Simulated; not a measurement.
## Two states of CoSn

```xyz
8
Lattice="4.9618 0.0197 0.0197 0.0197 4.9706 0.0144 0.0197 0.0144 4.9560" Properties=species:S:1:pos:R:3 pbc="T T T"
Sn    4.3591    4.3445    4.3553
Sn    3.1440    0.8386    1.6253
Sn    2.0704    3.1903    1.0137
Sn    0.6782    1.7486    3.3263
Co    0.9877    0.6017    0.4573
Co    1.7599    4.2974    3.2148
Co    3.3282    1.9457    4.5400
Co    4.0804    3.2442    2.2006
```

Method: PBE, with U_eff = 6.05 eV on Co d (all-electron-ortho-atomic projectors); PAW, plane waves to 420 eV, 4×4×4 Γ-centred mesh, fermi-dirac occupations (width 0.0276 eV), atoms fixed.

State A: Co5 up, Co6 up, Co7 down, Co8 up (collinear spin). State B: no moments (no spin polarisation).

Q: Which state is lower, and how do they differ?

A: State A is lower by 454.6 meV an atom at zero smearing.

| state | free energy (meV/atom) | largest moment in a small sphere (μB) | net moment (μB/cell) | gap on mesh (eV) | pressure (GPa) | largest force (eV/Å) |
| --- | --- | --- | --- | --- | --- | --- |
| A | 0.0 | 1.82 | 3.09 | metal | 32.6 | 5.55 |
| B | 454.5 | 0.00 | 0.00 | metal | 15.1 | 5.50 |

Origin: a cell with some sites substituted, so it need not be a known compound. Caveats: the k mesh is coarse if the cell is a metal; atoms or cell far from equilibrium.

Timing: of two timed runs behind this (inputs of 8 atoms), the shorter took 26 s of wall time and the longer 66 s, on 2 threads (processor not recorded). The program was a development build.
